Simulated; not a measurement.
Computed with DFT PBE, scalar-relativistic, plane waves, PAW. All cells share a 420 eV cutoff and Γ-centred k meshes spaced at most about 0.3 Å⁻¹ (about 0.25 or finer for metals, 2π included). No spin polarisation.

Temperature and zero-point effects are left out.

**Question.** Order these relaxed structures of MgBeTe₃ by energy, lowest first, with the energy over the lowest of them.
A.

```
Mg Be Te
1.0
     6.17173    0.00000    0.00000
    -3.08586    5.34487    0.00000
     0.00000    0.00000    4.94103
Mg Be Te
1 1 3
Cartesian
  0.0000 0.0000 2.4705
  0.0000 0.0000 0.0000
  3.0859 0.0000 0.0000
  -1.5429 2.6724 0.0000
  1.5429 2.6724 0.0000
```

B.

```
Mg Be Te
1.0
     5.06093    0.00000    0.00000
     0.00000    5.06093    0.00000
     0.00000    0.00000    5.06093
Mg Be Te
1 1 3
Cartesian
  2.5305 2.5305 2.5305
  0.0000 0.0000 0.0000
  2.5305 0.0000 0.0000
  0.0000 2.5305 0.0000
  0.0000 0.0000 2.5305
```

C.

```
Mg Be Te
1.0
     3.76383    0.00000    0.00000
     0.00000    3.76383    0.00000
     0.00000    0.00000    8.43556
Mg Be Te
1 1 3
Direct
  0.00000 0.00000 0.00000
  0.50000 0.50000 0.50000
  0.50000 0.50000 0.80825
  0.50000 0.50000 0.19175
  0.00000 0.00000 0.50000
```

**Answer.** C (0 meV/atom), B (308 meV/atom), A (635 meV/atom). Forms: C P4/mmm; B cubic perovskite type, Pm-3m; A P6/mmm. Counting Te atoms around Be and Mg (those within 1.25 times the shortest such distance or 1.15 times the sum of covalent radii; the shortest distance is added where it is long for a bond): C has Mg 8, Be 6; B has Mg 12 from 3.6 Å, Be 6; A has Mg 12 from 4.0 Å, Be 6 from 3.1 Å. All come from invented guesses. The lowest form computed isn't among them: it has space group Cm (No. 8), 34.4 Å³/atom and lies 99 meV/atom below the best shown.

Spin–orbit coupling, which can matter for Te, is left out. Cells relaxed within their symmetry can be saddle points. Some types were kept out of the candidates beforehand, so the set may lack a known form.
